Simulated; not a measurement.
Level of theory: DFT PBE, scalar-relativistic, plane waves, PAW. Settings: cutoff 420 eV, Γ-centred meshes spaced at most about 0.3 Å⁻¹, and about 0.25 Å⁻¹ or finer for metals (2π included), Gaussian smearing. No spin polarisation.

These are static total energies at zero pressure.

Question: Which of these relaxed structures of SbP2 is the lowest in energy?
A.

```cif
data_structure
_symmetry_space_group_name_H-M 'P4_2/mnm'
_symmetry_Int_Tables_number 136
_cell_length_a 6.1885
_cell_length_b 6.1885
_cell_length_c 3.9593
_cell_angle_alpha 90.000
_cell_angle_beta 90.000
_cell_angle_gamma 90.000
_cell_volume 151.63
loop_
_atom_site_label
_atom_site_type_symbol
_atom_site_symmetry_multiplicity
_atom_site_Wyckoff_symbol
_atom_site_fract_x
_atom_site_fract_y
_atom_site_fract_z
_atom_site_occupancy
Sb1 Sb 2 a 0.00000 0.00000 0.00000 1
P1 P 4 f 0.30236 0.30236 0.00000 1
```

B.

```cif
data_structure
_symmetry_space_group_name_H-M 'Fm-3m'
_symmetry_Int_Tables_number 225
_cell_length_a 6.4897
_cell_length_b 6.4897
_cell_length_c 6.4897
_cell_angle_alpha 90.000
_cell_angle_beta 90.000
_cell_angle_gamma 90.000
_cell_volume 273.32
loop_
_atom_site_label
_atom_site_type_symbol
_atom_site_symmetry_multiplicity
_atom_site_Wyckoff_symbol
_atom_site_fract_x
_atom_site_fract_y
_atom_site_fract_z
_atom_site_occupancy
Sb1 Sb 4 a 0.00000 0.00000 0.00000 1
P1 P 8 c 0.25000 0.75000 0.75000 1
```

Answer: B. The other, A, lies 88 meV/atom higher. Forms: B fluorite type, Fm-3m; A rutile type, P4_2/mnm. Counting P atoms around Sb (those within 1.25 times the shortest such distance or 1.15 times the sum of covalent radii): B has Sb 8; A has Sb 6. Both come from invented guesses. The lowest form computed isn't among them: it has space group P1 (No. 1), 26.3 Å³/atom and lies 0.52 eV/atom below the best shown. Even the lowest of the cells shown lies +0.74 eV/atom against the elements.

These runs have no spin–orbit coupling, which can matter for Sb. In Fm-3m an odd number of electrons in the primitive cell allows no gap without spin; a larger cell or a magnetic state could open one. Cells relaxed within their symmetry can be saddle points. Some types were kept out of the candidates beforehand, so the set may lack a known form.
